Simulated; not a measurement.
All numbers below come from DFT PBE, scalar-relativistic, plane waves, PAW. Settings: cutoff 420 eV, Γ-centred meshes spaced at most about 0.3 Å⁻¹, and about 0.25 Å⁻¹ or finer for metals (2π included), Gaussian smearing. No spin polarisation.

Each guess is relaxed in cell and atoms at zero pressure, on a coarse mesh first where it starts far from rest and then on a converged one. The steps can't lower the symmetry of the start, but it can rise. Energies are static (0 K, no zero-point motion).

Two unrelaxed guesses for Ge₄MoW:

A.

```
CELL_PARAMETERS angstrom
3.66443 0.00000 0.00000
0.00000 9.11276 0.00000
0.00000 0.00000 6.73529
ATOMIC_POSITIONS crystal
Ge 0.50000 0.29070 0.13500
Ge 0.00000 0.79070 0.36500
Ge 0.50000 0.70930 0.63500
Ge 0.00000 0.20930 0.86500
Ge 0.50000 0.88190 0.06310
Ge 0.00000 0.38190 0.43690
Ge 0.50000 0.11810 0.56310
Ge 0.00000 0.61810 0.93690
Mo 0.00000 0.92160 0.74980
Mo 0.00000 0.07840 0.24980
W 0.50000 0.42160 0.75020
W 0.50000 0.57840 0.25020
```

B.

```
CELL_PARAMETERS angstrom
3.57288 0.00000 0.00000
0.00000 3.57288 0.00000
0.00000 0.00000 8.80940
ATOMIC_POSITIONS crystal
Ge 0.00000 0.00000 0.66167
Ge 0.50000 0.50000 0.16167
Ge 0.00000 0.00000 0.33833
Ge 0.50000 0.50000 0.83833
Mo 0.00000 0.00000 0.00000
W 0.50000 0.50000 0.50000
```

Problem. Where do they end, and which end is lower?

Solution. A ends lower, by 25 meV/atom. A: Pmc2_1 at 18.7 Å³/atom → Pmc2_1 at 16.1 Å³/atom; B: P4/mmm at 18.7 Å³/atom → P4/mmm at 15.4 Å³/atom. Counting Ge atoms around Mo and W (those within 1.25 times the shortest such distance or 1.15 times the sum of covalent radii, 1.27 where that leaves under three), the end of A has Mo 9, W 9 and the end of B has Mo 10, W 10. The end of A holds Ge–Ge chains (shortest 2.56 Å); in the end of B the shortest Ge–Ge distance is 2.68 Å, near bonding range too. End of A. Conventional cell: a = 3.481 Å, b = 8.623 Å, c = 6.419 Å. Ge on its first site has 2 Ge at 2.56 Å, 2 W at 2.60–2.72 Å, 2 Mo at 2.62 Å, 2 Ge at 2.72 Å and 1 Ge at 3.11 Å; Mo is surrounded by 8 Ge at 2.59–2.72 Å and 1 Ge at 2.88 Å; W is surrounded by 8 Ge at 2.60–2.72 Å and 1 Ge at 2.88 Å; 3 more sites not described. End of B. Conventional cell: a = 3.340 Å, c = 8.288 Å. Ge on its first site has 5 Ge at 2.70–2.77 Å, 4 W at 2.72 Å, 1 Mo at 2.80 Å and 4 Ge at 3.34 Å; around Mo lie 10 Ge at 2.71–2.80 Å and 4 Mo at 3.34 Å; W is surrounded by 10 Ge at 2.72–2.81 Å and 4 W at 3.34 Å; 1 more site not described.

Shaken at random and relaxed again, the end of A came back. Shaken at random and relaxed again, the end of B came back. The k mesh leaves some 4 meV/atom of noise in the energy of each metallic cell. These runs have no spin–orbit coupling, which can matter for W.
